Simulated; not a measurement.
Computed with an electronic-structure code, DFT PBE, scalar-relativistic, plane waves, PAW. Settings: cutoff 420 eV, Γ-centred meshes spaced at most about 0.3 Å⁻¹, and about 0.25 Å⁻¹ or finer for metals (2π included), Gaussian smearing. No spin polarisation in the final relaxations.

Each of these unrelaxed guesses is relaxed in cell and atoms within its symmetry. A guess keeps its type if space group and coordination stay and the shape of the cell changes little (axis ratios within about 15 %, angles within 6°); the volume may change.

1. Be2Cd2O

```
Be Cd O
1.0
    -1.75078    1.75078    5.68460
     1.75078   -1.75078    5.68460
     1.75078    1.75078   -5.68460
Be Cd O
2 2 1
Direct
  0.13271 0.13271 0.00000
  0.86729 0.86729 0.00000
  0.65441 0.65441 0.00000
  0.34559 0.34559 0.00000
  0.00000 0.00000 0.00000
```

2. Cd4SeS3

```
Cd Se S
1.0
     4.10097    0.00000    0.00000
     0.00000    4.10097    0.00000
     0.00000    0.00000   11.59930
Cd Se S
4 1 3
Direct
  0.50000 0.00000 0.62500
  0.00000 0.50000 0.87500
  0.50000 0.00000 0.12500
  0.00000 0.50000 0.37500
  0.00000 0.00000 0.00000
  0.50000 0.50000 0.25000
  0.00000 0.00000 0.50000
  0.50000 0.50000 0.75000
```

Q: Which keep their type?

A: Guess 2 keeps its type.

```tsv
guess	kept	start group	end group	V start (Å³/atom)	V end	b/a and c/a, end over start	nearest neighbours start	nearest neighbours end
1	no	I4/mmm	I4/mmm	13.9	16.0	1.00, 1.73	Be 1, Cd 5, O 2	Be 1, Cd 8, O 2
2	yes	P-4m2	P-4m2	24.4	26.9	1.00, 1.00	Cd 4, S 4, Se 4	Cd 4, S 4, Se 4
```

Neighbours count within 15 % of an atom's shortest distance; end groups are read at 0.02 Å (0.05 Å in metals).

Cells relaxed within their symmetry can be saddle points.

Run times: of two of the runs behind this (PBE cell relaxation; inputs of 5 to 8 atoms), the shorter took 94 s of wall time and the longer 2.4 min, on one thread of AMD EPYC 7R43 (Zen 3) or Intel Xeon Platinum 8488C (Sapphire Rapids). Launch command: `dft run input.yaml --threads 1 --pin off --max-ram 2560MiB --backend cpu --events-out ev --progress --plain --runs-dir out`. The hosts were shared with other jobs. The program was a development build.
